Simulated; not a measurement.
## CrGe3O8: input and output of an SCF run

We look at CrGe3O8: a cell of a measured crystal with one cation replaced (not relaxed), with 12 atoms per cell. One Ge of COD entry 9006849 is replaced by Cr, with no charge compensation.

Theory: DFT, PBE+U, PAW, plane waves, scalar-relativistic.

Input file:

```yaml
crystal:
  lattice:
    - [4.3966, 0.0, 0.0]
    - [0.0, 4.3966, 0.0]
    - [0.0, 0.0, 5.7252]
  atoms:
    - { symbol: Ge, position: [0.0, 0.0, 0.0] }
    - { symbol: Ge, position: [0.0, 0.0, 0.5] }
    - { symbol: Ge, position: [0.5, 0.5, 0.25] }
    - { symbol: Cr, position: [0.5, 0.5, 0.75], spin: 0.3 }
    - { symbol: O, position: [0.3063, 0.3063, 0.0] }
    - { symbol: O, position: [0.3063, 0.3063, 0.5] }
    - { symbol: O, position: [0.1937, 0.8063, 0.25] }
    - { symbol: O, position: [0.1937, 0.8063, 0.75] }
    - { symbol: O, position: [0.6937, 0.6937, 0.0] }
    - { symbol: O, position: [0.6937, 0.6937, 0.5] }
    - { symbol: O, position: [0.8063, 0.1937, 0.25] }
    - { symbol: O, position: [0.8063, 0.1937, 0.75] }
  symmetry: { detect: false, time_reversal: true }
magnetization:
  spin_polarized: true
hamiltonian:
  xc: pbe
  pseudopotentials: { kind: paw }
  hubbard: { sites: [{ species: Cr, l: d, u_eff: 3.7 }] }
basis:
  ecutwfc: 420
kpoints:
  mp_grid: { grid: [3, 3, 2] }
scf:
  occupations: { method: gaussian, width: 0.05 }
  lower_state_search: "off"
output:
  forces: true
  stress: true
```

What the program printed (shortened):

```
Ge: projections on atomic orbitals take those of the free atom [Ar] 3d10 4s2 4p2, of charge +0.00 (hamiltonian.pseudopotentials.projection_atoms); the dataset's partial waves leave at most 1.2e-6 of an orbital's norm unspanned inside its sphere
Cr: projections on atomic orbitals take those of the free atom [Ne] 3s2 3p6 3d5 4s1, of charge +0.00 (hamiltonian.pseudopotentials.projection_atoms); the dataset's partial waves leave at most 7.0e-7 of an orbital's norm unspanned inside its sphere
O: projections on atomic orbitals take those of the free atom [He] 2s2 2p4, of charge +0.00 (hamiltonian.pseudopotentials.projection_atoms); the dataset's partial waves leave at most 1.9e-8 of an orbital's norm unspanned inside its sphere
Pseudopotentials: kind: paw
Pseudopotential: Ge, paw, valence charge 14, recommended cutoff 420 eV (normal), Ge.paw
Pseudopotential: Cr, paw, valence charge 14, recommended cutoff 420 eV (normal), Cr.paw
Pseudopotential: O, paw, valence charge 6, recommended cutoff 420 eV (normal), O.paw
Functional definition: PBE
Crystal: 12 atoms, lattice volume = 110.669 Å³
Basis set: ecut = 420 eV, 2163 PW (Γ), exchange–correlation on 60×60×80 points (8 copies of the dense FFT grid, shifted against one another)
Bands: 65, of which v1, the nominal top of the filled ones, is band 52 counted from 1 (51 counted from 0)
Symmetry: 1 space group operations
k-points: 10 of 18 (time reversal used)
Non-local potential: Ge, projectors of the file, l = 0: 2, l = 1: 2, l = 2: 3, l = 3: 1
Non-local potential: Cr, projectors of the file, l = 0: 3, l = 1: 2, l = 2: 3, l = 3: 1
Non-local potential: O, projectors of the file, l = 0: 2, l = 1: 2, l = 2: 1
Initial density: superposition of atomic densities (chi_scale 0.1, normalization cell, long waves kept (reshape's long-wave potential 0.08 eV rms))
Starting moments: Σ|m| = 0.3 μB on 1 of 12 sites
Initial wavefunctions: pseudopotential atomic-orbital guess
Functional: x = pbe(κ = 0.804, μ = 0.2195149727645171), c = pbe(β = 0.06672455060314922)
SCF iter   1: F=—  HF=-20798.465630 eV  |F-HF|=—  |Δ(HF+E_count)|=         —  Δρ=5.91e-2 (↑5.57e-2 ↓5.91e-2)  dr2=8.08e0  dr2_m=2.98e-1  M=0.840 μB ∫|m|=0.894 μB  β_m=1.00  ethr=3.10e-3  ⟨swp⟩=6.0  Hψ=4434  notcnv=0  defer=13
preconditioner: auto → Kerker (q_TF=auto, 2.700 Å⁻¹)  [metal: Δε(μ)=0.028 eV  Ē_g=20.035 eV  σ=0.050 eV  W_gap=0.30  n_scr=36 (ndim 8)  ℏωp=34.6 eV  f_vac=0.000  D(μ)=6.29/eV (n_scr^D=64)]
spin=Collinear: Kerker preconditioning applied to the charge; magnetization (m = ρ↑ − ρ↓) channel mixes plain (no charge-response kernel on spin).
SCF iter   2: F=—  HF=-20797.736842 eV  |F-HF|=—  |Δ(HF+E_count)|=   7.29e-1  Δρ=4.10e-2 (↑4.10e-2 ↓3.94e-2)  dr2=3.08e0  dr2_m=4.21e-1  M=1.519 μB ∫|m|=1.594 μB  β_m=1.00  ethr=3.10e-3  ⟨swp⟩=2.9  Hψ=2367  notcnv=0  defer=118
preconditioner: auto → Resta (q_TF=auto, 2.700 Å⁻¹)  ε∞=4.0  [insulator: Δε(μ)=0.136 eV  Ē_g=19.828 eV  σ=0.050 eV  W_gap=0.58  n_scr=36 (ndim 8)  ℏωp=34.6 eV  f_vac=0.000  D(μ)=5.44/eV (n_scr^D=40)  ε∞_Penn≈4.0]
spin=Collinear: Resta preconditioning applied to the charge; magnetization (m = ρ↑ − ρ↓) channel mixes plain (no charge-response kernel on spin).
SCF iter   3: F=—  HF=-20797.643486 eV  |F-HF|=—  |Δ(HF+E_count)|=   9.34e-2  Δρ=2.37e-2 (↑2.05e-2 ↓2.37e-2)  dr2=5.67e-1  dr2_m=2.25e-1  M=2.000 μB ∫|m|=2.108 μB  β_m=1.00  ethr=2.96e-3  ⟨swp⟩=2.5  Hψ=2072  notcnv=0  defer=131
SCF iter   4: F=—  HF=-20798.064397 eV  |F-HF|=—  |Δ(HF+E_count)|=   4.21e-1  Δρ=8.83e-3 (↑8.83e-3 ↓8.65e-3)  dr2=1.23e-1  dr2_m=8.92e-3  M=2.000 μB ∫|m|=2.172 μB  β_m=1.00  ethr=5.46e-4  ⟨swp⟩=2.5  Hψ=2200  notcnv=0  defer=132
SCF iter   5: F=—  HF=-20798.397139 eV  |F-HF|=—  |Δ(HF+E_count)|=   3.33e-1  Δρ=3.34e-3 (↑2.64e-3 ↓3.34e-3)  dr2=1.92e-2  dr2_m=3.33e-3  M=2.000 μB ∫|m|=2.211 μB  β_m=0.30  ethr=1.19e-4  ⟨swp⟩=2.4  Hψ=2133  notcnv=0  defer=132
Mixer restart at iter 5: flushing history
spin-set hold released at iteration 5 (site moments contracting): the magnetisation degrees of freedom join the quasi-Newton model from the next iteration; the mixer history was flushed
SCF iter   6: F=—  HF=-20798.592861 eV  |F-HF|=—  |Δ(HF+E_count)|=   1.96e-1  Δρ=3.30e-3 (↑2.74e-3 ↓3.30e-3)  dr2=1.19e-2  dr2_m=5.86e-3  M=2.000 μB ∫|m|=2.236 μB  β_m=0.65  ethr=1.84e-5  ⟨swp⟩=2.0  Hψ=2250  notcnv=0  defer=132
SCF iter   7: F=—  HF=-20798.809916 eV  |F-HF|=—  |Δ(HF+E_count)|=   2.17e-1  Δρ=2.45e-3 (↑2.45e-3 ↓1.83e-3)  dr2=9.08e-4  dr2_m=4.45e-3  M=2.000 μB ∫|m|=2.349 μB  β_m=0.82  ethr=1.15e-5  ⟨swp⟩=2.1  Hψ=2416  notcnv=0  defer=132
SCF iter   8: F=—  HF=-20798.814541 eV  |F-HF|=—  |Δ(HF+E_count)|=   4.62e-3  Δρ=1.31e-3 (↑8.95e-4 ↓1.31e-3)  dr2=3.13e-3  dr2_m=4.29e-4  M=2.000 μB ∫|m|=2.398 μB  β_m=0.76  ethr=8.73e-7  ⟨swp⟩=2.4  Hψ=2391  notcnv=0  defer=132
SCF iter   9: F=—  HF=-20798.814695 eV  |F-HF|=—  |Δ(HF+E_count)|=   1.54e-4  Δρ=1.03e-3 (↑1.03e-3 ↓2.58e-4)  dr2=1.54e-3  dr2_m=2.64e-4  M=2.000 μB ∫|m|=2.418 μB  β_m=0.73  ethr=8.73e-7  ⟨swp⟩=2.0  Hψ=2263  notcnv=0  defer=132
SCF iter  10: F=—  HF=-20798.814892 eV  |F-HF|=—  |Δ(HF+E_count)|=   1.97e-4  Δρ=4.05e-4 (↑3.73e-4 ↓4.05e-4)  dr2=5.33e-4  dr2_m=1.52e-5  M=2.000 μB ∫|m|=2.432 μB  β_m=0.60  ethr=8.73e-7  ⟨swp⟩=2.0  Hψ=2286  notcnv=0  defer=132
SCF iter  11: F=—  HF=-20798.814841 eV  |F-HF|=—  |Δ(HF+E_count)|=   5.07e-5  Δρ=1.30e-4 (↑1.30e-4 ↓9.36e-5)  dr2=1.09e-5  dr2_m=7.82e-6  M=2.000 μB ∫|m|=2.439 μB  β_m=0.80  ethr=5.13e-7  ⟨swp⟩=2.0  Hψ=1578  notcnv=0  defer=132
SCF iter  12: F=—  HF=-20798.814868 eV  |F-HF|=—  |Δ(HF+E_count)|=   2.72e-5  Δρ=5.91e-5 (↑5.72e-5 ↓5.91e-5)  dr2=6.01e-6  dr2_m=9.58e-7  M=2.000 μB ∫|m|=2.445 μB  β_m=0.76  ethr=1.05e-8  ⟨swp⟩=2.0  Hψ=2284  notcnv=0  defer=132
SCF iter  13: F=—  HF=-20798.814873 eV  |F-HF|=—  |Δ(HF+E_count)|=   4.56e-6  Δρ=1.79e-5 (↑1.79e-5 ↓9.88e-6)  dr2=5.47e-7  dr2_m=8.29e-8  M=2.000 μB ∫|m|=2.448 μB  β_m=0.88  ethr=5.78e-9  ⟨swp⟩=2.0  Hψ=2238  notcnv=0  defer=129
SCF iter  14: F=—  HF=-20798.814873 eV  |F-HF|=—  |Δ(HF+E_count)|=   5.27e-7  Δρ=1.05e-5 (↑1.05e-5 ↓1.05e-5)  dr2=3.95e-7  dr2_m=8.35e-9  M=2.000 μB ∫|m|=2.448 μB  β_m=0.77  ethr=5.26e-10  ⟨swp⟩=2.0  Hψ=2190  notcnv=0  defer=129
SCF iter  15: F=-20798.814873 eV  HF=-20798.814873 eV  |F-HF|=1.12e-8  |Δ(HF+E_count)|=   6.12e-8  Δρ=3.10e-6 (↑3.10e-6 ↓2.19e-6)  dr2=1.90e-8  dr2_m=2.17e-9  M=2.000 μB ∫|m|=2.448 μB  ethr=9.62e-11  ⟨swp⟩=2.0  Hψ=4548  notcnv=0
SCF 1 converged in 15 iterations: F = -20798.814873 eV  dr2 = 1.90e-8
  greatest PAW one-centre occupation: 1.000 electrons in one spin orbital (limit 2), on the Cr atom at site 3 (counted from 0), in its partial waves of l = 0
SCF converged after 15 iterations
Magnetization: 2.0000 μB (53.0000 up, 51.0000 down)
Absolute magnetization: 2.4495 μB (∫|ρ↑−ρ↓|, with the PAW one-centre terms)
Spin contamination: 0.0741 ħ² per cell (⟨S²⟩ above its minimum at these occupations)
Per-site moments (μB) at R_I (Å): [(0.0040, 0.7716), (0.0040, 0.7716), (0.0090, 0.7716), (1.7326, 0.7716), (-0.0214, 0.7716), (-0.0214, 0.7716), (-0.0009, 0.7716), (-0.0436, 0.7716), (-0.0214, 0.7716), (-0.0214, 0.7716), (-0.0009, 0.7716), (-0.0436, 0.7716)]
Free energy (F): -20798.814873 eV
Harris-Foulkes:  -20798.814873 eV  (|F-HF|=1.12e-8)
Internal energy: -20798.814873 eV  (E = F + TS)
E sigma→0 (E₀):  -20798.814873 eV
Fermi energy:    10.829833 eV
--- Per-component energies (eV) ---
  E_band       = -516.355152
  E_kinetic    = 2095.594734
  E_local      = -10386.433662  (includes V_loc(G=0)·N_el)
  E_nonlocal   = 1741.611532
  E_hartree    = 4329.979790
  E_xc         = -955.599927
  E_vxc        = -1125.779550  (∫ρ·V_xc dr)
  E_hubbard    = 2.845893  (on-site DFT+U / exact-exchange correction)
  E_vhub       = -2.097899  (the Hubbard potential's part of the band-sum identity)
  E_paw        = -8542.814957  (= ΣΔE_a)
  E_vpaw       = -1499.226429  (= ΣTr[D̂ρ^β])
  E_aug_tail   = 0.021272  (compensation charges beyond the density's cutoff)
  E_ewald      = -9084.019550
  E_smearing   = -0.000000  (= −TS)
  E_closure    = -0.000000  (closes the sum)
  Σ components = -20798.814873   (vs F -20798.814873, Δ=0.00e0)
--- Forces (eV/Å), atoms counted from 1 ---
  atom   1  Ge    -0.00001615    -0.00001621     0.13268574
  atom   2  Ge     0.00001613     0.00001610    -0.13268579
  atom   3  Ge     0.00000005     0.00000003     0.00000120
  atom   4  Cr     0.00000005    -0.00000001    -0.00000036
  atom   5  O     -0.39096325    -0.39096358     0.31681498
  atom   6  O     -0.39099802    -0.39099829    -0.31687623
  atom   7  O      0.19584845    -0.19584841     0.00000021
  atom   8  O      0.23831184    -0.23831241    -0.00000023
  atom   9  O      0.39099778     0.39099810     0.31687537
  atom  10  O      0.39096344     0.39096385    -0.31681593
  atom  11  O     -0.19584842     0.19584837     0.00000026
  atom  12  O     -0.23831191     0.23831243    -0.00000025
  max |Σ_I F_I| component: 1.02e-6 eV/Å
--- Stress (GPa, compression-positive) ---
       13.137756       0.164668       0.000212
        0.164669      13.137764       0.000212
        0.000210       0.000210      19.496968
  P = ⅓ Tr σ = 15.2575 GPa (152.575 kbar)
```

Among 12 converged runs of this cell from various starts and settings, this end is the lowest found.

A static U favours moments and orbital order; the result depends on U and need not be the measured state. With one magnetic atom in the cell its copies can only be parallel; orders in a larger cell may lie lower. The mesh is coarse, so energy differences (and at times their sign) aren't converged.

The run took 13 s on 4 threads of Arm Neoverse N1, on a shared host, peak memory 0.56 GiB.
